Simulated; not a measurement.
## Ca₂SnO₃, before and after

A trial structure of Ca₂SnO₃ was built thus: random cell by space group and Wyckoff sites (P6mm, No. 183). The dimensions are guesses.

POSCAR.start

```
Ca Sn O
1.0
     4.72476    0.00000    0.00000
    -2.36238    4.09176    0.00000
     0.00000    0.00000    5.82751
Ca Sn O
2 1 3
Direct
  0.33333 0.66667 0.22447
  0.66667 0.33333 0.22447
  0.00000 0.00000 0.20325
  0.00000 0.00000 0.55952
  0.33333 0.66667 0.57016
  0.66667 0.33333 0.57016
```

Computed with DFT PBE, scalar-relativistic, plane waves, PAW. Cutoff 420 eV, Gaussian smearing, Γ-centred meshes. Cell and atoms relax first on a coarse mesh and then on a finer one. In between, the cell is made exact in the group found at 0.06 Å. In metals the finer mesh still leaves noise of several meV/atom or more. The steps can't lower the symmetry of their start. No spin polarisation.

POSCAR.end

```
Ca Sn O
1.0
     5.29338    0.00000    0.00000
    -2.64669    4.58420    0.00000
     0.00000    0.00000    4.35627
Ca Sn O
2 1 3
Cartesian
  0.0000 3.0561 0.0000
  2.6467 1.5281 0.0000
  0.0000 0.0000 2.1781
  0.0000 0.0000 0.0000
  0.0000 3.0561 2.1781
  2.6467 1.5281 2.1781
```

The symmetry goes from P6mm (No. 183) to P6/mmm (No. 191). The volume per atom shrinks by 6.2 %, from 18.8 to 17.6 Å³. The shortest distance goes from 2.01 Å (Ca–O) to 2.18 Å (Ca–O and Sn–O). The energy falls by about 2.1 eV/atom (the start's value is from the coarse mesh). The end is written in a standard setting, so origin, axes and order of atoms can differ from the start's.

For Ca₂SnO₃, the volume per atom is 17.62 Å³, the density is 3.88 g/cm³ and the formation energy is −1.31 eV/atom. The gap on the 12×12×10 mesh of the 6-atom cell is 0 eV (a metal).

Energies over the elements count from the elements' standard structures at the same level (O₂ as a molecule), with no fitted energy shifts. The references include grey tin.

The last run used Gaussian smearing of 0.10 eV. The zero gap may come from the functional, which often closes small gaps. Symmetry constrained the relaxation, so the result can be a saddle point. In all, the 3 runs took 8.7 min on 1 thread of Intel(R) Xeon(R) Processor @ 2.50GHz (Skylake/Cascade Lake), with other jobs on the host. Another cell of Ca2SnO3 relaxed alike, in Cmmm, lies 0.78 eV/atom lower, so this cell isn't the stable form at this level.
